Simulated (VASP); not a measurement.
Crystal: MgTi2.

```
Mg Ti
1.0
     4.74624    0.00000    0.00000
    -2.37312    4.11037    0.00000
     0.00000    0.00000    2.81445
Mg Ti
1 2
Direct
  0.00000 0.00000 0.00000
  0.33333 0.66667 0.50000
  0.66667 0.33333 0.50000
```

The cell was built by a generator and needn't be a form met in nature.

```yaml
Program: VASP 6.6.1
Task: relaxation of cell and atoms
Functional: LDA
Potentials_or_basis: VASP PAW LDA potentials, release 64 (Mg, Ti_sv)
Cutoff: 600 eV
k_mesh: 7 × 7 × 9
Occupations: fermi-dirac, width 0.05 eV
Spin: no spin polarisation
```

At the start: pressure -6.4 GPa; volume 18.30 Å³/atom.

**Question.** How do energy, volume and symmetry change on relaxing?

**Answer.** Over 7 steps the energy falls by 31.1 meV/atom and the volume is 16.84 Å³/atom (-8.0 %); space group P6/mmm (No. 191, to 0.05 Å).

The path:
```
step  energy change (eV)  largest force (eV/Å)  pressure (GPa)  volume (Å³)
   1              0.0000                0.0001           -6.41        54.91
   2             -0.0844                0.0001            2.34        49.29
   3             -0.0933                0.0001            0.03        50.52
   4             -0.0933                0.0001           -0.13        50.61
   5             -0.0933                0.0001           -0.13        50.61
   6             -0.0934                0.0001           -0.13        50.60
   7             -0.0934                0.0000            0.02        50.51
```

Final structure:
```
Mg Ti
1.0
     4.61093   -0.00001    0.00000
    -2.30547    3.99318    0.00000
     0.00000    0.00000    2.74341
Mg Ti
1 2
Direct
  0.00000 0.00000 0.00000
  0.33333 0.66667 0.50000
  0.66667 0.33333 0.50000
```

Time and hardware: the LDA cell relaxation behind this (3 atoms in its input) took 3.7 min (wall time) on one MPI rank of Intel Xeon Platinum 8559C (Emerald Rapids). Command: `mpirun -np 1 vasp_std > vasp.out`. The host was shared, so the time is rough.
